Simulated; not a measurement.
Theory: DFT PBE, scalar-relativistic, plane waves, PAW. Settings: cutoff 420 eV, Γ-centred meshes spaced at most about 0.3 Å⁻¹, and about 0.25 Å⁻¹ or finer for metals (2π included), Gaussian smearing. No spin polarisation in the final relaxations.

Temperature and zero-point effects are left out.

Two relaxed structures of MgHgBr₃:

A.

```cif
data_structure
_symmetry_space_group_name_H-M 'P4mm'
_symmetry_Int_Tables_number 99
_cell_length_a 5.0455
_cell_length_b 5.0455
_cell_length_c 7.9784
_cell_angle_alpha 90.000
_cell_angle_beta 90.000
_cell_angle_gamma 90.000
_cell_volume 203.11
loop_
_atom_site_label
_atom_site_type_symbol
_atom_site_symmetry_multiplicity
_atom_site_Wyckoff_symbol
_atom_site_fract_x
_atom_site_fract_y
_atom_site_fract_z
_atom_site_occupancy
Mg1 Mg 1 a 0.00000 0.00000 0.30418 1
Hg1 Hg 1 b 0.50000 0.50000 0.67259 1
Br1 Br 2 c 0.00000 0.50000 0.39293 1
Br2 Br 1 b 0.50000 0.50000 0.00996 1
```

B.

```cif
data_structure
_symmetry_space_group_name_H-M 'Pm-3m'
_symmetry_Int_Tables_number 221
_cell_length_a 5.5383
_cell_length_b 5.5383
_cell_length_c 5.5383
_cell_angle_alpha 90.000
_cell_angle_beta 90.000
_cell_angle_gamma 90.000
_cell_volume 169.88
loop_
_atom_site_label
_atom_site_type_symbol
_atom_site_symmetry_multiplicity
_atom_site_Wyckoff_symbol
_atom_site_fract_x
_atom_site_fract_y
_atom_site_fract_z
_atom_site_occupancy
Mg1 Mg 1 b 0.50000 0.50000 0.50000 1
Hg1 Hg 1 a 0.00000 0.00000 0.00000 1
Br1 Br 3 d 0.50000 0.00000 0.00000 1
```

**Question.** Which is lower in energy, and by how much?

**Answer.** A is lower, by 0.34 eV/atom. A has space group P4mm (No. 99), 40.6 Å³/atom and no gap on its mesh; B has the cubic perovskite type, space group Pm-3m (No. 221), 34.0 Å³/atom and no gap. Counting Br atoms around Hg and Mg (those within 1.25 times the shortest such distance or 1.15 times the sum of covalent radii; the shortest distance is added where it is long for a bond), A has Mg 4, Hg 1 and B has Mg 12 from 3.9 Å, Hg 6. In A, Mg is surrounded by 4 Br at 2.62 Å; Hg has 1 Br at 2.69 Å and 4 Br at 3.37 Å; Br on a site of symmetry 2mm is surrounded by 2 Mg at 2.62 Å and 2 Hg at 3.37 Å; 1 more site not described. In B, Mg is surrounded by 12 Br at 3.92 Å (long contacts); around Hg lie 6 Br at 2.77 Å; around Br lie 2 Hg at 2.77 Å, 4 Mg at 3.92 Å and 8 Br at 3.92 Å. Both come from invented guesses. A third cell relaxed alike, in Pm-3m, lies 143 meV/atom below the lower of the two.

Weakly bound directions are ill-defined at this level, which has no dispersion term (P4mm), and this can change margins and order among such cells. These runs have no spin–orbit coupling, which can matter for Hg. In P4mm, Pm-3m an odd number of electrons in the primitive cell allows no gap without spin; a larger cell or a magnetic state could open one. A magnetic state wasn't ruled out in cells without spin, among them P4mm. Cells relaxed within their symmetry can be saddle points.

Time and hardware: 3 of the runs behind this (PBE cell relaxation; inputs of 5 atoms) took 26 s to 1.7 min of wall time each, on one thread of Arm Neoverse V2. Launch command: `dft run input.yaml --threads 1 --pin off --max-ram 2560MiB --backend cpu --events-out ev --progress --plain --runs-dir out`. The hosts were shared, and the program was a development build.
